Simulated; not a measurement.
**YCl3 (BiF3 type): other levels of theory at one geometry**

The task here is to estimate one member of a computed series from the others.

Computed with an electronic-structure code (DFT at several levels, plane waves, PAW, unless a step's input says otherwise).

2 further runs of the same task are left out: 1 that didn't finish, 1 set aside as unsound or not needed. Runs told in other sessions of the task aren't counted.

**The structure to begin with**

The structure is cubic, space group Fm-3m (No. 225). The conventional cell has a = 6.925 Å, b = 6.925 Å, c = 6.925 Å, α = 90.00°, β = 90.00°, γ = 90.00°. Around Y (site symmetry m-3m) lie 8 Cl at 3.00 Å. Cl (site symmetry m-3m) has 8 Cl at 3.00 Å in its first shell of neighbours. Cl (site symmetry -43m) is surrounded by 4 Y at 3.00 Å and 4 Cl at 3.00 Å.

Structure file:

```cif
data_structure
_symmetry_space_group_name_H-M 'P 1'
_symmetry_Int_Tables_number 1
_cell_length_a 4.8964
_cell_length_b 4.8964
_cell_length_c 4.8964
_cell_angle_alpha 60.000
_cell_angle_beta 60.000
_cell_angle_gamma 60.000
_cell_volume 83.01
loop_
_atom_site_label
_atom_site_type_symbol
_atom_site_fract_x
_atom_site_fract_y
_atom_site_fract_z
_atom_site_occupancy
Y1 Y 0.00000 0.00000 0.00000 1
Cl1 Cl 0.50000 0.50000 0.50000 1
Cl2 Cl 0.25000 0.25000 0.25000 1
Cl3 Cl 0.75000 0.75000 0.75000 1
```

An earlier run at PBE left this cell at 20.752 Å³/atom and 0.00 GPa (10×10×10 mesh), gap on the mesh 2.17 eV.

Levels to run: PBE+SOC; r²SCAN; PBEsol; LDA; HSE06. Hardware: 2 threads of Arm Neoverse V1, shared host.

Set-up of the first run:

File input.yaml:

```yaml
crystal:
  lattice:
    - [0.0, 3.4622951075, 3.4622951075]
    - [3.4622951075, 0.0, 3.4622951075]
    - [3.4622951075, 3.4622951075, 0.0]
  atoms:
    - { symbol: "Y", position: [0.0, 0.0, 0.0] }
    - { symbol: Cl, position: [0.5, 0.5, 0.5] }
    - { symbol: Cl, position: [0.25, 0.25, 0.25] }
    - { symbol: Cl, position: [0.75, 0.75, 0.75] }
basis:
  ecutwfc: 420
  ecutrho_ratio: 4
kpoints:
  mp_grid: { grid: [10, 10, 10] }
hamiltonian:
  xc: pbe
scf:
  occupations: { method: gaussian, width: 0.05 }
output:
  forces: true
  stress: true
  eigenvalues: true
  populations: true
  dos: { projected: true, de: 0.02 }
  write_density: true
  write_potential: true
  elf: true
  volumetric_format: npy
magnetization:
  noncollinear: true
  spin_orbit: true
```

Run with:

```sh
> dft run input.yaml --threads 2 --pin off --max-ram 2662MiB --backend cpu --events-out ev --progress --plain --runs-dir out
```

Among the steps run: PBE+SOC; r²SCAN; PBEsol; LDA; HSE06.

One table of the session follows, with a row left open; its other results are not shown here.

```
  level  gap on the mesh (eV)  pressure (GPa)
    PBE                  2.17             0.0
    LDA                  2.04            -6.0
 PBEsol                  2.10            -3.6
PBE+SOC                     ?               ?
 r²SCAN                  2.56            -0.6
  HSE06                  3.30            -1.2
```

Q: Estimate the row for PBE+SOC from the others.

**Answer.** gap on the mesh (eV): 2.15; pressure (GPa): 0.0. In the column «gap on the mesh (eV)» it lies between PBEsol (2.10) and PBE (2.17).

The pressure runs from -6.0 GPa (LDA) to 0.0 GPa (PBE+SOC); a negative pressure means that level wants a smaller cell, a positive one a larger cell. The gap is widest with HSE06 (3.30 eV) and narrowest with LDA (2.04 eV). Total energies of different levels have different zeros and can't be compared.

To keep in mind: Warnings in the runs' records: stress scf threshold loose, stress exchange threshold loose.
